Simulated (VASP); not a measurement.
# Ni (Fd-3m) in VASP: notebook

Aim: see how the results for Ni move with the level of theory and the settings. Levels: PBE, r2SCAN. Tasks: density of states, electric field gradients.

Everything below comes from runs of VASP 6.6.1. Logs are shortened: lines on timing, memory, paths and dates and some standing lists are left out, and cuts for length are marked.

**1. Starting point**

It takes space group Fd-3m (No. 227, cubic). Conventional cell: a = 5.100 Å, b = 5.100 Å, c = 5.100 Å, α = 90.00°, β = 90.00°, γ = 90.00°. Around Ni (site symmetry -43m) lie 4 Ni at 2.21 Å.

This isn't the form of Ni at room conditions, which is fcc.

**2. Density of states, PBE**

File POSCAR:

```
Ni
1.0
    0.0000000000      2.5500541648      2.5500541648
    2.5500541648      0.0000000000      2.5500541648
    2.5500541648      2.5500541648      0.0000000000
Ni
2
Direct
    0.0000000000      0.0000000000      0.0000000000
    0.2500000000      0.2500000000      0.2500000000
```

File INCAR.step1:

```
SYSTEM = Ni
  ALGO = Fast
  EDIFF = 1E-6
  ENCUT = 520
  GGA = PE
  ISIF = 2
  ISMEAR = -1
  LASPH = .True.
  LCHARG = .True.
  LMAXMIX = 4
  LREAL = .False.
  LWAVE = .False.
  NBANDS = 17
  NELM = 100
  PREC = Accurate
  SIGMA = 0.05
```

File KPOINTS.step1:

```
k-points
0
Gamma
  11 11 11
  0 0 0
```

File INCAR.step2:

```
SYSTEM = Ni
  ALGO = Fast
  EDIFF = 1E-6
  ENCUT = 520
  GGA = PE
  ICHARG = 11
  ISIF = 2
  ISMEAR = -5
  LASPH = .True.
  LCHARG = .False.
  LMAXMIX = 4
  LORBIT = 10
  LREAL = .False.
  LWAVE = .False.
  NEDOS = 2001
  NELM = 100
  PREC = Accurate
  SIGMA = 0.05
```

File KPOINTS.step2:

```
k-points
0
Gamma
  17 17 17
  0 0 0
```

Potentials or basis: VASP PAW PBE potentials, release 64 (Ni).

Command:

```console
$ cat potpaw_PBE.64/Ni/POTCAR > POTCAR
$ cp INCAR.step1 INCAR
$ cp KPOINTS.step1 KPOINTS
$ mpirun -np 1 vasp_std > vasp.out
$ cp INCAR.step2 INCAR
$ cp KPOINTS.step2 KPOINTS
$ mpirun -np 1 vasp_std > vasp.out
```

OUTCAR:

```text
SYSTEM = Ni
   EDIFF = 1E-6
   ENCUT = 520
   GGA = PE
   ICHARG = 11
   ISIF = 2
   ISMEAR = -5
   LASPH = .True.
   LORBIT = 10
   LREAL = .False.
   NELM = 100
   PREC = Accurate

 ion  position               nearest neighbor table
   1  0.000  0.000  0.000-   2 2.21   2 2.21   2 2.21   2 2.21
   2  0.250  0.250  0.250-   1 2.21   1 2.21   1 2.21   1 2.21

  LATTYP: Found a face centered cubic cell.
 ALAT       =     5.1001083296

  Lattice vectors:

 A1 = (   0.0000000000,   2.5500541648,   2.5500541648)
 A2 = (   2.5500541648,   0.0000000000,   2.5500541648)
 A3 = (   2.5500541648,   2.5500541648,   0.0000000000)

Analysis of symmetry for initial positions (statically):
=====================================================================
 Subroutine PRICEL returns:
 Original cell was already a primitive cell.

 Routine SETGRP: Setting up the symmetry group for a
 face centered cubic supercell.

 Subroutine GETGRP returns: Found 48 space group operations
 (whereof 24 operations were pure point group operations)
 out of a pool of 48 trial point group operations.

The static configuration has the point symmetry T_d .
 The point group associated with its full space group is O_h .

Analysis of symmetry for dynamics (positions and initial velocities):
=====================================================================
 Subroutine PRICEL returns:
 Original cell was already a primitive cell.

 Routine SETGRP: Setting up the symmetry group for a
 face centered cubic supercell.

 Subroutine GETGRP returns: Found 48 space group operations
 (whereof 24 operations were pure point group operations)
 out of a pool of 48 trial point group operations.

The dynamic configuration has the point symmetry T_d .
 The point group associated with its full space group is O_h .

 Subroutine INISYM returns: Found 48 space group operations
 (whereof 24 operations are pure point group operations),
 and found     1 'primitive' translations

----------------------------------------------------------------------------------------

                                     Primitive cell

  volume of cell :      33.1649

  direct lattice vectors                    reciprocal lattice vectors
     0.000000000  2.550054165  2.550054165    -0.196074267  0.196074267  0.196074267
     2.550054165  0.000000000  2.550054165     0.196074267 -0.196074267  0.196074267
     2.550054165  2.550054165  0.000000000     0.196074267  0.196074267 -0.196074267

  length of vectors
     3.606321185  3.606321185  3.606321185     0.339610592  0.339610592  0.339610592

  position of ions in fractional coordinates (direct lattice)
     0.000000000  0.000000000  0.000000000
     0.250000000  0.250000000  0.250000000

  ion indices of the primitive-cell ions
   primitive index   ion index
                 1           1
                 2           2

----------------------------------------------------------------------------------------

 KPOINTS: k-points

Automatic generation of k-mesh.
 Grid dimensions read from file:
 generate k-points for:   17   17   17

 Generating k-lattice:

  Cartesian coordinates                     Fractional coordinates (reciprocal lattice)
    -0.011533780  0.011533780  0.011533780     0.058823529  0.000000000  0.000000000
     0.011533780 -0.011533780  0.011533780     0.000000000  0.058823529  0.000000000
     0.011533780  0.011533780 -0.011533780     0.000000000  0.000000000  0.058823529

  Length of vectors
     0.019977094  0.019977094  0.019977094

  Shift w.r.t. Gamma in fractional coordinates (k-lattice)
     0.000000000  0.000000000  0.000000000

 TETIRR: Found    693 inequivalent tetrahedra from    29478

 Subroutine IBZKPT returns following result:
 ===========================================

 Found    165 irreducible k-points:

 Following reciprocal coordinates:
            Coordinates               Weight
  0.000000  0.000000  0.000000      1.000000
  0.058824  0.000000  0.000000      8.000000
  0.117647  0.000000  0.000000      8.000000
  0.176471  0.000000  0.000000      8.000000
  0.235294  0.000000  0.000000      8.000000
  0.294118  0.000000  0.000000      8.000000
[... 16 lines left out ...]
 -0.176471  0.058824  0.000000     24.000000
 -0.117647  0.058824  0.000000     24.000000
 [... further k-points ...]
   k-points           NKPTS =    165   k-points in BZ     NKDIM =    165   number of bands    NBANDS=     14
   number of dos      NEDOS =   2001   number of ions     NIONS =      2
   total plane-waves  NPLWV =  21952
   dimension x,y,z NGX =    28 NGY =   28 NGZ =   28
   dimension x,y,z NGXF=    56 NGYF=   56 NGZF=   56
   ions per type =               2
   NGX,Y,Z   is equivalent  to a cutoff of  12.91, 12.91, 12.91 a.u.
   NGXF,Y,Z  is equivalent  to a cutoff of  25.82, 25.82, 25.82 a.u.
 SYSTEM =  Ni
   PREC   = accura    normal or accurate (medium, high low for compatibility)
   ISTART =      0    job   : 0-new  1-cont  2-samecut
   ICHARG =     11    charge: 1-file 2-atom 10-const
   ISPIN  =      1    spin polarized calculation?
   LNONCOLLINEAR =      F non collinear calculations
   LSORBIT =      F    spin-orbit coupling
   LASPH  =      T    aspherical Exc in radial PAW
   ENCUT  =  520.0 eV  38.22 Ry    6.18 a.u.   6.71  6.71  6.71*2*pi/ulx,y,z
   NELM   =    100;   NELMIN=  2; NELMDL=  0     # of ELM steps
   EDIFF  = 0.1E-05   stopping-criterion for ELM
   LREAL  =      F    real-space projection
   EDIFFG = 0.1E-04   stopping-criterion for IOM
   NSW    =      0    number of steps for IOM
   IBRION =     -1    ionic relax: 0-MD 1-quasi-New 2-CG
   NFREE  =      0    steps in history (QN), initial steepest desc. (CG)
   ISIF   =      2    stress and relaxation
   ISYM   =      2    0-nonsym 1-usesym 2-fastsym
   POTIM  = 0.5000    time-step for ionic-motion
   TEBEG  =    0.0;   TEEND  =   0.0 temperature during run
   PSTRESS=    0.0 pullay stress
   NELECT =      20.0000    total number of electrons
   NUPDOWN=      -1.0000    fix difference up-down
   EMIN   =  10.00;   EMAX   =-10.00  energy-range for DOS
   EFERMI =   0.00;   METHOD = LEGACY
   ISMEAR =    -5;   SIGMA  =   0.05  broadening in eV -4-tet -1-fermi 0-gaus
   EFERMI_NEDOS =   21; number of points for ismear=-14 and -15
   IALGO  =     68    algorithm
   IMIX   =      4    mixing-type and parameters
     AMIX     =   0.40;   BMIX     =  1.00
     AMIX_MAG =   1.60;   BMIX_MAG =  1.00
  volume/ion in A,a.u.               =      16.58       111.90
  Fermi-wavevector in a.u.,A,eV,Ry     =   1.383116  2.613711 26.028098  1.913011
  Thomas-Fermi vector in A             =   2.507744
   LORBIT       =     10    0 simple, 1 ext, 2 COOP (PROOUT), +10 PAW based schemes
   GGA     = PE    functional components
   LHFCALC =     F    Hartree Fock is set to
   AEXX    =    0.0000 exact exchange contribution
   IVDW    =     0    specifies the selected vdW correction
   LEPSILON=     F    determine dielectric tensor
   LRPA    =     F    only Hartree local field effects (RPA)
 non-spin polarized calculation
 RMM-DIIS sequential band-by-band and
 Fermi weights with tetrahedron method with Bloechl corrections
  energy-cutoff  :      520.00
  volume of cell :       33.16
 maximum number of plane-waves:       914

 number of electron      19.9999988 magnetization

 Free energy of the ion-electron system (eV)
  ---------------------------------------------------
  ext. energy  EPLUGINS =         0.00000000
  ---------------------------------------------------
  free energy    TOTEN  =        -8.34823473 eV

  energy without entropy =       -8.34823473  energy(sigma->0) =       -8.34823473

 E-fermi :   4.4946     XC(G=0): -10.6445

 val. band max:        4.4999917089   @ k =  -0.2941   0.3529   0.0588
 cond. band min:       4.4930057355   @ k =   0.3529   0.1176   0.0588
 fundamental gap:     -0.0069859735
 Fermi energy:         4.4946082876

 k-point     1 :       0.0000    0.0000    0.0000
  band No.  band energies     occupation
      1      -1.8484      2.00000
      2       1.9562      2.00000
      3       1.9562      2.00000
      4       2.0038      2.00000
      5       2.0038      2.00000
      6       2.0038      2.00000
      7       3.4549      2.00000
      8       3.4549      2.00000
      9       3.4549      2.00000
     10       4.4268      2.00000
     11       4.4268      2.00000
     12      16.3880      0.00000
     13      16.3903      0.00000
     14      16.3911      0.00000

 k-point     2 :       0.0588    0.0000    0.0000
  band No.  band energies     occupation
      1      -1.7865      2.00000
      2       1.8971      2.00000
      3       1.8971      2.00000
      4       2.0060      2.00000
      5       2.0757      2.00000
      6       2.0757      2.00000
      7       3.4340      2.00000
      8       3.4517      2.00000
      9       3.4517      2.00000
     10       4.4270      2.00000
     11       4.4270      2.00000
     12      15.0254      0.00000
     13      15.9156      0.00000
     14      15.9156      0.00000

 k-point     3 :       0.1176    0.0000    0.0000
  band No.  band energies     occupation
      1      -1.6024      2.00000
      2       1.8390      2.00000
      3       1.8390      2.00000
      4       2.0138      2.00000
      5       2.1678      2.00000
      6       2.1678      2.00000
      7       3.3736      2.00000
      8       3.4464      2.00000
      9       3.4464      2.00000
     10       4.4265      2.00000
     11       4.4265      2.00000
     12      13.3167      0.00000
     13      15.3022      0.00000
     14      15.3022      0.00000

 k-point     4 :       0.1765    0.0000    0.0000
  band No.  band energies     occupation
      1      -1.3012      2.00000
      2       1.8044      2.00000
      3       1.8044      2.00000
      4       2.0301      2.00000
      5       2.2458      2.00000
      6       2.2458      2.00000
      7       3.2805      2.00000
      8       3.4510      2.00000
      9       3.4510      2.00000
     10       4.4224      2.00000
     11       4.4224      2.00000
     12      11.6460      0.00000
     13      14.7443      0.00000
     14      14.7443      0.00000

 k-point     5 :       0.2353    0.0000    0.0000
  band No.  band energies     occupation
      1      -0.8937      2.00000
      2       1.7959      2.00000
      3       1.7959      2.00000
      4       2.0575      2.00000
      5       2.2908      2.00000
      6       2.2908      2.00000
      7       3.1677      2.00000
      8       3.4801      2.00000
      9       3.4801      2.00000
     10       4.4113      2.00000
     11       4.4113      2.00000
[... 276 lines left out ...]
 k-point    22 :      -0.2353    0.0588    0.0000
  band No.  band energies     occupation
      1      -0.6858      2.00000
      2       1.7299      2.00000
      3       1.8680      2.00000
      4       2.0613      2.00000
      5       2.2446      2.00000
      6       2.3718      2.00000
      7       3.1090      2.00000
      8       3.4087      2.00000
      9       3.6144      2.00000
     10       4.3334      2.00000
     11       4.4645      2.19933
     12       9.5938      0.00000
     13      13.0636      0.00000
     14      14.6726      0.00000

 k-point    23 :      -0.1765    0.0588    0.0000
  band No.  band energies     occupation
      1      -1.1233      2.00000
      2       1.7322      2.00000
      3       1.8631      2.00000
      4       2.0374      2.00000
      5       2.2214      2.00000
      6       2.3316      2.00000
      7       3.2087      2.00000
      8       3.3893      2.00000
      9       3.5585      2.00000
     10       4.3608      2.00000
     11       4.4681      2.19231
     12      11.1337      0.00000
     13      13.4369      0.00000
     14      15.2574      0.00000

 k-point    24 :      -0.1176    0.0588    0.0000
  band No.  band energies     occupation
      1      -1.4604      2.00000
      2       1.7623      2.00000
      3       1.8781      2.00000
      4       2.0225      2.00000
      5       2.1627      2.00000
      6       2.2565      2.00000
      7       3.3036      2.00000
      8       3.4007      2.00000
      9       3.5213      2.00000
     10       4.3849      2.00000
     11       4.4606      2.00047
     12      12.7679      0.00000
     13      13.9033      0.00000
     14      15.8600      0.00000

 [... further k-points ...]

------------------------ aborting loop because EDIFF is reached ----------------------------------------

  FORCE on cell =-STRESS in cart. coord.  units (eV):
  Direction    XX          YY          ZZ          XY          YZ          ZX
  --------------------------------------------------------------------------------------
  -------------------------------------------------------------------------------------
  Total       -0.8399113     -0.8399113     -0.8399113      0.0000000      0.0000000      0.0000000
  in kB      -40.5756788    -40.5756788    -40.5756788      0.0000000      0.0000000      0.0000000
  external PRESSURE =     -40.5756788 kB  Pullay stress =       0.0000000 kB

 VOLUME and BASIS-vectors are now :
 -----------------------------------------------------------------------------
  energy-cutoff  :      520.00
  volume of cell :       33.16
      direct lattice vectors                 reciprocal lattice vectors
     0.000000000  2.550054165  2.550054165    -0.196074267  0.196074267  0.196074267
     2.550054165  0.000000000  2.550054165     0.196074267 -0.196074267  0.196074267
     2.550054165  2.550054165  0.000000000     0.196074267  0.196074267 -0.196074267

 POSITION                                       TOTAL-FORCE (eV/Angst)
 -----------------------------------------------------------------------------------
      0.00000      0.00000      0.00000        -0.000000      0.000000     -0.000000
      1.27503      1.27503      1.27503         0.000000     -0.000000      0.000000
 -----------------------------------------------------------------------------------
    total drift:                                0.000000      0.000000     -0.000000

  FREE ENERGIE OF THE ION-ELECTRON SYSTEM (eV)
  ---------------------------------------------------
  free  energy   TOTEN  =        -8.3482347300 eV

  energy  without entropy=       -8.3482347300  energy(sigma->0) =       -8.34823473

 total charge

# of ion       s       p       d       tot
------------------------------------------
    1        0.534   0.340   8.347   9.221
    2        0.534   0.340   8.347   9.221
--------------------------------------------------
tot          1.068   0.680  16.694  18.442
```

It took 50 s on 1 thread of AMD EPYC 9R45 (Zen 5), shared host; peak memory 0.17 GiB.

What came out:

| Item | Value |
| --- | --- |
| Valence electrons inside the program's atomic spheres | Ni 9.22 |

States per cell in windows of 1 eV (zero at the Fermi level; states under -7 eV left out):
| from (eV) | total | Ni1_d | Ni2_d | Ni1_p | Ni2_p | Ni1_s | Ni2_s |
| --- | --- | --- | --- | --- | --- | --- | --- |
| -7.0 | 0.03 | 0.00 | 0.00 | 0.00 | 0.00 | 0.01 | 0.01 |
| -6.0 | 0.21 | 0.00 | 0.00 | 0.00 | 0.00 | 0.06 | 0.06 |
| -5.0 | 0.38 | 0.01 | 0.01 | 0.01 | 0.01 | 0.09 | 0.09 |
| -4.0 | 1.65 | 0.48 | 0.48 | 0.03 | 0.03 | 0.15 | 0.15 |
| -3.0 | 8.21 | 3.63 | 3.63 | 0.09 | 0.09 | 0.18 | 0.18 |
| -2.0 | 4.46 | 1.90 | 1.90 | 0.12 | 0.12 | 0.04 | 0.04 |
| -1.0 | 4.88 | 2.23 | 2.23 | 0.07 | 0.07 | 0.01 | 0.01 |
| 0.0 | 2.02 | 0.87 | 0.87 | 0.04 | 0.04 | 0.03 | 0.03 |
| 1.0 | 0.83 | 0.18 | 0.18 | 0.06 | 0.06 | 0.08 | 0.08 |
| 2.0 | 0.62 | 0.09 | 0.09 | 0.08 | 0.08 | 0.05 | 0.05 |
| 3.0 | 0.71 | 0.07 | 0.07 | 0.11 | 0.11 | 0.05 | 0.05 |
| 4.0 | 0.84 | 0.07 | 0.07 | 0.16 | 0.16 | 0.04 | 0.04 |
| 5.0 | 0.84 | 0.06 | 0.06 | 0.18 | 0.18 | 0.03 | 0.03 |
| 6.0 | 0.74 | 0.05 | 0.05 | 0.17 | 0.17 | 0.02 | 0.02 |
| 7.0 | 0.63 | 0.05 | 0.05 | 0.15 | 0.15 | 0.01 | 0.01 |

Caveat: the run has no spin polarisation; tetrahedron occupations give inexact forces and stress in metals. Spin polarisation is off, so any magnetic state and its effect on volume and gap are missing.

(Continued in part 2 of 2.)
